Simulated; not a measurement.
Level of theory: DFT PBE, scalar-relativistic, plane waves, PAW. Several structures of ZnSe4 were relaxed, and the powder pattern of one of them was computed from 10° to 70° in 2θ (λ = 1.5406 Å; lines under 1 % are left out).

Cu Kα1 powder pattern (kinematic, no thermal factors).
| 2θ (°) | relative intensity |
| --- | --- |
| 16.09 | 11 |
| 22.83 | 71 |
| 22.84 | 50 |
| 32.51 | 61 |
| 32.51 | 100 |
| 36.47 | 30 |
| 40.11 | 36 |
| 43.48 | 2 |
| 46.64 | 9 |
| 46.64 | 49 |
| 46.65 | 20 |
| 49.65 | 2 |
| 52.54 | 67 |
| 52.55 | 30 |
| 55.33 | 17 |
| 60.61 | 8 |
| 63.16 | 16 |
| 63.17 | 7 |
| 63.18 | 3 |
| 65.66 | 2 |
| 68.09 | 1 |
| 68.11 | 11 |

Problem. Which structure gives it?
A. Space group P2_1/m (No. 11), monoclinic, a = 4.047 Å, b = 3.944 Å, c = 18.330 Å, β = 94.7°. Around Zn lie 4 Se at 2.51–2.53 Å and 4 Zn at 2.83 Å; around Se on its first site lie 2 Se at 2.43 Å; around Se on its second site lie 2 Se at 2.43 Å; 2 more sites not described.
B. Space group I4/m (No. 87), tetragonal, a = 7.784 Å, c = 4.492 Å. Around Zn lie 4 Se at 2.59 Å; Se has 2 Se at 2.52 Å and 1 Zn at 2.59 Å.
C. Space group P6_3/mmc (No. 194), hexagonal, a = 9.330 Å, c = 4.930 Å. Around Zn lie 3 Se at 2.41 Å; Se on a site of symmetry mm2 is surrounded by 1 Zn at 2.41 Å and 2 Se at 2.53 Å; Se on a site of symmetry -6m2 is surrounded by 2 Se at 2.46 Å.

Solution. B. Its strongest line, at 2θ = 32.51°, has d = λ/(2 sin θ) = 2.752 Å and is the (2 1 1) reflection of the conventional I4/m cell with a = 7.784 Å, c = 4.492 Å. The others have their strongest lines at 34.2° (A); 22.0° (C).

The cells needn't be stable.
